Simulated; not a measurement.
Free-standing sheet of PtSe2 (a trial structure of the 1H type), relaxed with PBE+D3(BJ):

```yaml
crystal:
  lattice:
    - [3.58320, 0.00000, 0.00000]
    - [-1.79160, 3.10314, 0.00000]
    - [0.00000, 0.00000, 32.00000]
  periodic: [true, true, false]
  atoms:
    - { symbol: Pt, position: [0.00000, 0.00000, 0.50000] }
    - { symbol: Se, position: [0.33333, 0.66667, 0.54665] }
    - { symbol: Se, position: [0.33333, 0.66667, 0.45335] }
```

Computed with an electronic-structure code, DFT PBE+D3(BJ), scalar-relativistic, plane waves, PAW. Cutoff 420 eV; k points 12×12×1 on the computed 3-atom cell (Γ-centred); Gaussian smearing, width 0.10 eV; no spin polarisation. The sheet is isolated along c (Coulomb cut-off).

| Property | Result |
| --- | --- |
| Band gap on the sampled k points | none (metal) |
| Work function | 4.71 eV |

(1) What does PBE+D3(BJ) with spin-orbit coupling give at the same atoms (12×12×1 mesh, 420 eV)?

(2) What does r2SCAN give at the same atoms (12×12×1 mesh, 500 eV)?

Spin-orbit coupling is left out, which matters for the bands of heavy elements.

Answers

(1) Band gap on the sampled k points none (metal or semimetal); work function 4.67 eV.

(2) Band gap on the sampled k points none (metal or semimetal); work function 4.84 eV.

Cost: 3 runs of about 8.1 core-minutes in all, on Arm Neoverse V2, Intel Xeon Platinum 8259CL (Skylake/Cascade Lake) (shared hosts).